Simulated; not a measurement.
Level of theory: DFT PBE, scalar-relativistic, plane waves, PAW, and for the lanthanide a 4f-in-core norm-conserving potential. All cells share a 770 eV cutoff and Γ-centred k meshes spaced about 0.3 Å⁻¹ or finer (0.25 for metals, 2π included). No spin polarisation.

Relaxed structures of ErB4O, with energies over the first row. Coordination counts B or Er atoms around O (for each partner element, those within 1.25 times its shortest distance or 1.15 times the sum of covalent radii, where it is the nearest in units of that sum or under 1.3; a plus sign parts groups by distance over the sum of covalent radii).

| # | form | sites | V (Å³/atom) | coordination | ΔE (meV/atom) |
| --- | --- | --- | --- | --- | --- |
| 1 | R3m | Er 3a; B 9b, 3a; O 3a | 11.7 | O 3 | 0 |
| 2 | P2 | Er 1d; B 2e, 2e; O 1c | 11.4 | O 2+2 | 111 |

A further structure, relaxed alike:

```yaml
crystal:
  lattice:
    - [0.00000, 3.09565, 4.76569]
    - [2.72547, 0.00000, 4.76569]
    - [2.72547, 3.09565, 0.00000]
  atoms:
    - { symbol: Er, position: [0.75000, 0.75000, 0.75000] }
    - { symbol: B, position: [0.25078, 0.74922, 0.74922] }
    - { symbol: B, position: [0.74922, 0.25078, 0.25078] }
    - { symbol: B, position: [0.90799, 0.90799, 0.09201] }
    - { symbol: B, position: [0.09201, 0.09201, 0.90799] }
    - { symbol: O, position: [0.50000, 0.50000, 0.50000] }
```

Problem. Where does it fall in the ranking, and at what energy?

Solution. It is the highest, 176 meV/atom above row 1, with space group F222 (No. 22) and 13.4 Å³/atom. Counting B or Er atoms around O, this cell has O 2+4 and row 1 has O 3. This cell holds B–B units of three or more atoms (shortest 1.62 Å); row 1 holds B–B nets (shortest 1.72 Å). Around Er lie 4 B at 2.55 Å, 4 B at 2.84 Å and 4 O at 3.15 Å; around B on its first site lie 1 O at 1.36 Å, 2 B at 1.62 Å, 2 B at 2.72–2.73 Å and 2 Er at 2.84 Å; B on its second site has 2 B at 1.62 Å, 1 B at 1.75 Å and 2 Er at 2.55 Å; around O lie 2 B at 1.36 Å, 4 B at 2.86 Å and 4 Er at 3.15 Å.

No dispersion correction is applied, so the spacing and binding between layers, chains or molecules are poorly described (R3m), and this can change margins and order among such cells. Cells relaxed within their symmetry can be saddle points.

The lanthanide is trivalent by construction, without f bands, f moments or other valences.

Timing: 3 of the runs behind this (PBE cell relaxation; inputs of 6 atoms) took 3.4 to 12 min of wall time each, on one thread of Intel Xeon Platinum 8259CL (Skylake/Cascade Lake). Launch command: `dft run input.yaml --threads 1 --pin off --max-ram 2816MiB --backend cpu --events-out ev --progress --plain --runs-dir out`. The hosts were shared with other jobs. The program was a development build.
